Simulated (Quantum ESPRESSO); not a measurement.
# H on top sites of RuAl(110): a series in the coverage, part 9 of 10

What law, if any, do the results for H on top sites of RuAl(110) follow against the coverage?

Quantum ESPRESSO 7.5; plane-wave DFT, PBE, GBRV ultrasoft pseudopotentials.

So far. Step 9 (Relaxing the ions, 0.75 ML): The relaxation lowers the energy by 18 meV an atom. On the free atoms the largest force ends at 0.025 eV/Å. Step 10 (Self-consistent run, 0.75 ML): Inside the slab this potential holds the local part of the pseudopotentials, which can be repulsive at the nuclei; only its value in the vacuum has a meaning of its own.

The structure was built from a prototype and need not be the compound's stable phase.

### Step 11. Relaxing the ions, 1 ML

System of this step: RuAl(110), 3 layers, 1 sites a cell, 1 H on top sites. The cell holds 7 atoms: 3 Ru, 3 Al and 1 H. Cell: a = 3.004 Å, b = 4.247 Å, c = 20.085 Å, α = 90.0°, β = 90.0°, γ = 90.0°. It derives from RuAl. Vacuum lies along c.

Input file m7.relax.in:

```
&control
  prefix = 'm7.relax'
  outdir = './out'
  pseudo_dir = './pseudo'
  nstep = 70
  forc_conv_thr = 0.0015
  calculation = 'relax'
/
&system
  ibrav = 0
  nat = 7
  ntyp = 3
  ecutwfc = 40
  ecutrho = 200
  occupations = 'smearing'
  smearing = 'mv'
  degauss = 0.02
/
&electrons
  conv_thr = 1e-07
  mixing_beta = 0.3
  electron_maxstep = 120
  mixing_mode = 'local-TF'
/
&ions
/
ATOMIC_SPECIES
  Ru  101.0700  ru_pbe_v1.2.uspp.F.UPF
  Al  26.9815  al_pbe_v1.uspp.F.UPF
  H   1.0080  h_pbe_v1.4.uspp.F.UPF
CELL_PARAMETERS angstrom
  3.00398291400000 0.00000000000000 0.00000000000000
  0.00000000000000 4.24680729700000 0.00000000000000
  0.00000000000000 0.00000000000000 20.08508896083147
ATOMIC_POSITIONS crystal
  Ru  0.000000000000 0.000000000000 0.350026277322 0 0 0
  Al  0.500000000000 0.500000000000 0.350026277322 0 0 0
  Ru  0.000000000000 0.500000000000 0.455746677796 0 0 0
  Al  0.500000000000 0.000000000000 0.455746677796 0 0 0
  Ru  0.000000000000 0.000000000000 0.561467078270
  Al  0.500000000000 0.500000000000 0.561467078270
  H   0.000000000000 0.000000000000 0.649973722678
K_POINTS automatic
  8 5 1 0 0 0
```

Started as:

```
$ OMP_NUM_THREADS=1 mpirun -n 16 pw.x -nk 2 -in m7.relax.in > m7.relax.out
```

Output:

```text
[banner, memory and clock lines left out]
Program PWSCF v.7.5 starts
[...]
Message from routine setup:
[...]
number of electrons       =        58.00
     number of Kohn-Sham states=           35
     kinetic-energy cutoff     =      40.0000  Ry
     charge density cutoff     =     200.0000  Ry
[...]
number of k points=    15  Marzari-Vanderbilt smearing, width (Ry)=  0.0200
[...]
Dense  grid:    82531 G-vectors     FFT dimensions: (  25,  40, 180)
[...]
negative rho (up, down):  2.398E-01 0.000E+00
     Starting wfcs are   52 randomized atomic wfcs
[...]
negative rho (up, down):  2.311E-01 0.000E+00
[...]
estimated scf accuracy    <       8.14011846 Ry
[...]
negative rho (up, down):  2.244E-01 0.000E+00
[...]
estimated scf accuracy    <       3.14359965 Ry
[...]
negative rho (up, down):  2.265E-01 0.000E+00
[...]
estimated scf accuracy    <       0.23601235 Ry
[...]
negative rho (up, down):  2.287E-01 0.000E+00
[...]
estimated scf accuracy    <       0.08555267 Ry
[...]
negative rho (up, down):  2.334E-01 0.000E+00
[...]
estimated scf accuracy    <       0.07655166 Ry
[...]
negative rho (up, down):  2.347E-01 0.000E+00
[...]
estimated scf accuracy    <       0.01139074 Ry
[...]
negative rho (up, down):  2.356E-01 0.000E+00
[...]
estimated scf accuracy    <       0.00229140 Ry
[...]
negative rho (up, down):  2.353E-01 0.000E+00
[...]
estimated scf accuracy    <       0.01111733 Ry
[...]
negative rho (up, down):  2.348E-01 0.000E+00
[...]
estimated scf accuracy    <       0.00088807 Ry
[...]
negative rho (up, down):  2.339E-01 0.000E+00
[...]
estimated scf accuracy    <       0.00039358 Ry
[...]
negative rho (up, down):  2.337E-01 0.000E+00
[...]
estimated scf accuracy    <       0.00017417 Ry
[...]
negative rho (up, down):  2.340E-01 0.000E+00
[...]
estimated scf accuracy    <       0.00030758 Ry
[...]
negative rho (up, down):  2.343E-01 0.000E+00
[...]
estimated scf accuracy    <       0.00010371 Ry
[...]
negative rho (up, down):  2.343E-01 0.000E+00
[...]
estimated scf accuracy    <       0.00000834 Ry
[...]
negative rho (up, down):  2.343E-01 0.000E+00
[...]
estimated scf accuracy    <       0.00000555 Ry
[...]
negative rho (up, down):  2.343E-01 0.000E+00
[...]
estimated scf accuracy    <       0.00000161 Ry
[...]
negative rho (up, down):  2.343E-01 0.000E+00
[...]
estimated scf accuracy    <       0.00000031 Ry
[...]
negative rho (up, down):  2.343E-01 0.000E+00
[...]
estimated scf accuracy    <       0.00000016 Ry
[...]
negative rho (up, down):  2.343E-01 0.000E+00
[...]
the Fermi energy is     1.6377 ev
!    total energy              =    -604.07849029 Ry
     estimated scf accuracy    <       0.00000007 Ry
     smearing contrib. (-TS)   =       0.00163895 Ry
     internal energy E=F+TS    =    -604.08012924 Ry
[...]
one-electron contribution =   -2965.31449810 Ry
     hartree contribution      =    1484.38269336 Ry
     xc contribution           =     -91.43062536 Ry
     ewald contribution        =     968.28230086 Ry
     convergence has been achieved in  19 iterations
     negative rho (up, down):  2.343E-01 0.000E+00
[...]
Total force =     0.071536     Total SCF correction =     0.000326
[...]
negative rho (up, down):  2.312E-01 0.000E+00
[...]
negative rho (up, down):  2.312E-01 0.000E+00
[...]
estimated scf accuracy    <       0.03187649 Ry
[...]
negative rho (up, down):  2.313E-01 0.000E+00
[...]
estimated scf accuracy    <       0.00336973 Ry
[...]
negative rho (up, down):  2.314E-01 0.000E+00
[...]
estimated scf accuracy    <       0.00294513 Ry
[...]
negative rho (up, down):  2.315E-01 0.000E+00
[...]
estimated scf accuracy    <       0.00035380 Ry
[...]
negative rho (up, down):  2.315E-01 0.000E+00
[...]
estimated scf accuracy    <       0.00002538 Ry
[...]
negative rho (up, down):  2.315E-01 0.000E+00
[...]
estimated scf accuracy    <       0.00000965 Ry
[...]
negative rho (up, down):  2.315E-01 0.000E+00
[...]
estimated scf accuracy    <       0.00000494 Ry
[...]
negative rho (up, down):  2.314E-01 0.000E+00
[...]
estimated scf accuracy    <       0.00000185 Ry
[...]
negative rho (up, down):  2.313E-01 0.000E+00
[...]
estimated scf accuracy    <       0.00000038 Ry
[...]
negative rho (up, down):  2.313E-01 0.000E+00
[...]
estimated scf accuracy    <       0.00000016 Ry
[...]
negative rho (up, down):  2.312E-01 0.000E+00
[...]
the Fermi energy is     1.6483 ev
!    total energy              =    -604.08289295 Ry
     estimated scf accuracy    <       0.00000006 Ry
     smearing contrib. (-TS)   =       0.00165661 Ry
     internal energy E=F+TS    =    -604.08454956 Ry
[...]
one-electron contribution =   -2958.19353227 Ry
     hartree contribution      =    1480.84020728 Ry
     xc contribution           =     -91.43559059 Ry
     ewald contribution        =     964.70436602 Ry
     convergence has been achieved in  11 iterations
     negative rho (up, down):  2.312E-01 0.000E+00
[...]
Total force =     0.051614     Total SCF correction =     0.000122
[...]
negative rho (up, down):  2.315E-01 0.000E+00
[...]
negative rho (up, down):  2.315E-01 0.000E+00
[...]
estimated scf accuracy    <       0.02707198 Ry
[...]
negative rho (up, down):  2.316E-01 0.000E+00
[...]
estimated scf accuracy    <       0.00326765 Ry
[...]
negative rho (up, down):  2.316E-01 0.000E+00
[...]
estimated scf accuracy    <       0.00187517 Ry
[...]
negative rho (up, down):  2.317E-01 0.000E+00
[...]
estimated scf accuracy    <       0.00029254 Ry
[...]
negative rho (up, down):  2.317E-01 0.000E+00
[...]
estimated scf accuracy    <       0.00001200 Ry
[...]
negative rho (up, down):  2.317E-01 0.000E+00
[...]
estimated scf accuracy    <       0.00000440 Ry
[...]
negative rho (up, down):  2.317E-01 0.000E+00
[...]
estimated scf accuracy    <       0.00000234 Ry
[...]
negative rho (up, down):  2.316E-01 0.000E+00
[...]
estimated scf accuracy    <       0.00000105 Ry
[...]
negative rho (up, down):  2.316E-01 0.000E+00
[...]
estimated scf accuracy    <       0.00000020 Ry
[...]
negative rho (up, down):  2.316E-01 0.000E+00
[...]
estimated scf accuracy    <       0.00000006 Ry
[...]
negative rho (up, down):  2.316E-01 0.000E+00
[...]
negative rho (up, down):  2.323E-01 0.000E+00
[...]
estimated scf accuracy    <       0.00001298 Ry
[...]
negative rho (up, down):  2.323E-01 0.000E+00
[...]
estimated scf accuracy    <       0.00000521 Ry
[...]
negative rho (up, down):  2.323E-01 0.000E+00
[...]
estimated scf accuracy    <       0.00000207 Ry
[...]
negative rho (up, down):  2.323E-01 0.000E+00
[...]
estimated scf accuracy    <       0.00000094 Ry
[...]
negative rho (up, down):  2.324E-01 0.000E+00
[...]
estimated scf accuracy    <       0.00000048 Ry
[...]
negative rho (up, down):  2.324E-01 0.000E+00
[...]
estimated scf accuracy    <       0.00000020 Ry
[...]
negative rho (up, down):  2.324E-01 0.000E+00
[...]
estimated scf accuracy    <       0.00000003 Ry
[...]
negative rho (up, down):  2.324E-01 0.000E+00
[...]
estimated scf accuracy    <       0.00000002 Ry
[...]
negative rho (up, down):  2.324E-01 0.000E+00
[...]
the Fermi energy is     1.7092 ev
!    total energy              =    -604.08983366 Ry
     estimated scf accuracy    <          6.5E-09 Ry
     smearing contrib. (-TS)   =       0.00181334 Ry
     internal energy E=F+TS    =    -604.09164700 Ry
[...]
one-electron contribution =   -2960.09176351 Ry
     hartree contribution      =    1481.92350816 Ry
     xc contribution           =     -91.45766475 Ry
     ewald contribution        =     965.53427309 Ry
     convergence has been achieved in  14 iterations
     negative rho (up, down):  2.324E-01 0.000E+00
[...]
Total force =     0.026064     Total SCF correction =     0.000320
[...]
negative rho (up, down):  2.344E-01 0.000E+00
[...]
negative rho (up, down):  2.344E-01 0.000E+00
[...]
estimated scf accuracy    <       0.03059423 Ry
[...]
negative rho (up, down):  2.343E-01 0.000E+00
[...]
estimated scf accuracy    <       0.00386501 Ry
[...]
negative rho (up, down):  2.342E-01 0.000E+00
[...]
estimated scf accuracy    <       0.00449049 Ry
[...]
negative rho (up, down):  2.342E-01 0.000E+00
[...]
estimated scf accuracy    <       0.00031692 Ry
[...]
negative rho (up, down):  2.342E-01 0.000E+00
[...]
estimated scf accuracy    <       0.00007421 Ry
[...]
negative rho (up, down):  2.342E-01 0.000E+00
[...]
estimated scf accuracy    <       0.00002975 Ry
[...]
negative rho (up, down):  2.343E-01 0.000E+00
[...]
estimated scf accuracy    <       0.00001309 Ry
[...]
negative rho (up, down):  2.342E-01 0.000E+00
[...]
estimated scf accuracy    <       0.00000512 Ry
[...]
negative rho (up, down):  2.343E-01 0.000E+00
[...]
estimated scf accuracy    <       0.00000313 Ry
[...]
negative rho (up, down):  2.343E-01 0.000E+00
[...]
estimated scf accuracy    <       0.00000139 Ry
[...]
negative rho (up, down):  2.344E-01 0.000E+00
[...]
estimated scf accuracy    <       0.00000053 Ry
[...]
negative rho (up, down):  2.344E-01 0.000E+00
[...]
estimated scf accuracy    <       0.00000018 Ry
[...]
negative rho (up, down):  2.344E-01 0.000E+00
[...]
estimated scf accuracy    <       0.00000006 Ry
[...]
negative rho (up, down):  2.344E-01 0.000E+00
[...]
estimated scf accuracy    <       0.00000003 Ry
[...]
negative rho (up, down):  2.344E-01 0.000E+00
[...]
the Fermi energy is     1.7335 ev
!    total energy              =    -604.09105543 Ry
     estimated scf accuracy    <          3.2E-09 Ry
     smearing contrib. (-TS)   =       0.00183391 Ry
     internal energy E=F+TS    =    -604.09288934 Ry
[...]
one-electron contribution =   -2969.07695837 Ry
     hartree contribution      =    1486.46084751 Ry
     xc contribution           =     -91.45958828 Ry
     ewald contribution        =     969.98280980 Ry
     convergence has been achieved in  15 iterations
     negative rho (up, down):  2.344E-01 0.000E+00
[...]
Total force =     0.018055     Total SCF correction =     0.000103
[...]
negative rho (up, down):  2.320E-01 0.000E+00
[...]
negative rho (up, down):  2.319E-01 0.000E+00
[...]
estimated scf accuracy    <       0.07032334 Ry
[...]
negative rho (up, down):  2.318E-01 0.000E+00
[...]
estimated scf accuracy    <       0.00930070 Ry
[...]
negative rho (up, down):  2.317E-01 0.000E+00
[...]
estimated scf accuracy    <       0.01019401 Ry
[...]
negative rho (up, down):  2.317E-01 0.000E+00
[...]
estimated scf accuracy    <       0.00079134 Ry
[...]
negative rho (up, down):  2.317E-01 0.000E+00
[...]
estimated scf accuracy    <       0.00018414 Ry
[...]
negative rho (up, down):  2.318E-01 0.000E+00
[...]
estimated scf accuracy    <       0.00007678 Ry
[...]
negative rho (up, down):  2.318E-01 0.000E+00
[...]
estimated scf accuracy    <       0.00003296 Ry
[...]
negative rho (up, down):  2.317E-01 0.000E+00
[...]
estimated scf accuracy    <       0.00001443 Ry
[...]
negative rho (up, down):  2.318E-01 0.000E+00
[...]
estimated scf accuracy    <       0.00000710 Ry
[...]
negative rho (up, down):  2.318E-01 0.000E+00
[...]
estimated scf accuracy    <       0.00000351 Ry
[...]
negative rho (up, down):  2.319E-01 0.000E+00
[...]
estimated scf accuracy    <       0.00000115 Ry
[...]
negative rho (up, down):  2.319E-01 0.000E+00
[...]
estimated scf accuracy    <       0.00000037 Ry
[...]
negative rho (up, down):  2.320E-01 0.000E+00
[...]
estimated scf accuracy    <       0.00000008 Ry
[...]
negative rho (up, down):  2.320E-01 0.000E+00
[...]
estimated scf accuracy    <       0.00000002 Ry
[...]
negative rho (up, down):  2.319E-01 0.000E+00
[...]
the Fermi energy is     1.7731 ev
!    total energy              =    -604.09200145 Ry
     estimated scf accuracy    <          9.3E-09 Ry
     smearing contrib. (-TS)   =       0.00181731 Ry
     internal energy E=F+TS    =    -604.09381877 Ry
[...]
one-electron contribution =   -2982.62637466 Ry
     hartree contribution      =    1493.30664542 Ry
     xc contribution           =     -91.46341808 Ry
     ewald contribution        =     976.68932855 Ry
     convergence has been achieved in  15 iterations
     negative rho (up, down):  2.319E-01 0.000E+00
[...]
Total force =     0.005451     Total SCF correction =     0.000067
[...]
negative rho (up, down):  2.331E-01 0.000E+00
[...]
negative rho (up, down):  2.330E-01 0.000E+00
[...]
estimated scf accuracy    <       0.00988446 Ry
[...]
negative rho (up, down):  2.330E-01 0.000E+00
[...]
estimated scf accuracy    <       0.00135350 Ry
[...]
negative rho (up, down):  2.329E-01 0.000E+00
[...]
estimated scf accuracy    <       0.00141420 Ry
[...]
negative rho (up, down):  2.329E-01 0.000E+00
[...]
estimated scf accuracy    <       0.00011831 Ry
[...]
negative rho (up, down):  2.329E-01 0.000E+00
[...]
estimated scf accuracy    <       0.00002446 Ry
[...]
negative rho (up, down):  2.329E-01 0.000E+00
[...]
estimated scf accuracy    <       0.00000926 Ry
[...]
negative rho (up, down):  2.329E-01 0.000E+00
[...]
estimated scf accuracy    <       0.00000387 Ry
[...]
negative rho (up, down):  2.329E-01 0.000E+00
[...]
estimated scf accuracy    <       0.00000134 Ry
[...]
negative rho (up, down):  2.329E-01 0.000E+00
[...]
estimated scf accuracy    <       0.00000059 Ry
[...]
negative rho (up, down):  2.330E-01 0.000E+00
[...]
estimated scf accuracy    <       0.00000032 Ry
[...]
negative rho (up, down):  2.330E-01 0.000E+00
[...]
estimated scf accuracy    <       0.00000008 Ry
[...]
negative rho (up, down):  2.330E-01 0.000E+00
[...]
estimated scf accuracy    <       0.00000002 Ry
[...]
negative rho (up, down):  2.330E-01 0.000E+00
[...]
estimated scf accuracy    <       0.00000001 Ry
[...]
negative rho (up, down):  2.330E-01 0.000E+00
[...]
```

Wall time 1.7 min (16 MPI ranks of Arm Neoverse V1, shared host); peak memory 1.1 GiB.

Step by step:

```
step  energy less that of the first step (eV)  largest force (eV/Å)
   1                                   0.0000                1.5052
   2                                  -0.0599                1.1488
   3                                  -0.1012                0.7090
   4                                  -0.1271                0.7647
   5                                  -0.1398                0.7437
   6                                  -0.1543                0.6375
   7                                  -0.1710                0.4493
   8                                  -0.1838                0.1375
   9                                  -0.1848                0.0622
  10                                  -0.1849                0.0565
  11                                  -0.1850                0.0504
  12                                  -0.1852                0.0417
  13                                  -0.1854                0.0284
```

The atoms that moved most (Å):

```
atom     dx     dy      dz  length
  H7  0.000  0.000  -0.221   0.221
 Al6  0.000  0.000   0.132   0.132
 Ru5  0.000  0.000  -0.066   0.066
```

The relaxed structure:

```cif
data_structure
_symmetry_space_group_name_H-M 'P 1'
_symmetry_Int_Tables_number 1
_cell_length_a 3.0040
_cell_length_b 4.2468
_cell_length_c 20.0851
_cell_angle_alpha 90.000
_cell_angle_beta 90.000
_cell_angle_gamma 90.000
_cell_volume 256.23
loop_
_atom_site_label
_atom_site_type_symbol
_atom_site_fract_x
_atom_site_fract_y
_atom_site_fract_z
_atom_site_occupancy
Ru1 Ru 0.00000 0.00000 0.35003 1
Al2 Al 0.50000 0.50000 0.35003 1
Ru3 Ru 0.00000 0.50000 0.45575 1
Al4 Al 0.50000 0.00000 0.45575 1
Ru5 Ru 0.00000 0.00000 0.55819 1
Al6 Al 0.50000 0.50000 0.56803 1
H7 H 0.00000 0.00000 0.63899 1
```

The relaxation lowers the energy by 26 meV an atom. On the free atoms the largest force ends at 0.028 eV/Å.

This step gave:

| Quantity | Value |
| --- | --- |
| free energy | -8219.0919 eV |
| Fermi energy | 1.784 eV |

(Continued in part 10 of 10.)

[Logs are printed without paths, hosts, clocks, repeated set-up lines and the standing remarks that a program may print on its own settings, such as how far it seeks lower states.]

[Hosts, paths, dates, database ids (printed as entryN), source tags and the programs' standing remarks are cut or masked in the printed files.]

[Maps of the electrostatic potential energy from the unnamed code leave out the sawtooth potential of an applied field or a dipole correction, so their vacuum need not be flat; planar profiles and work functions include it.]
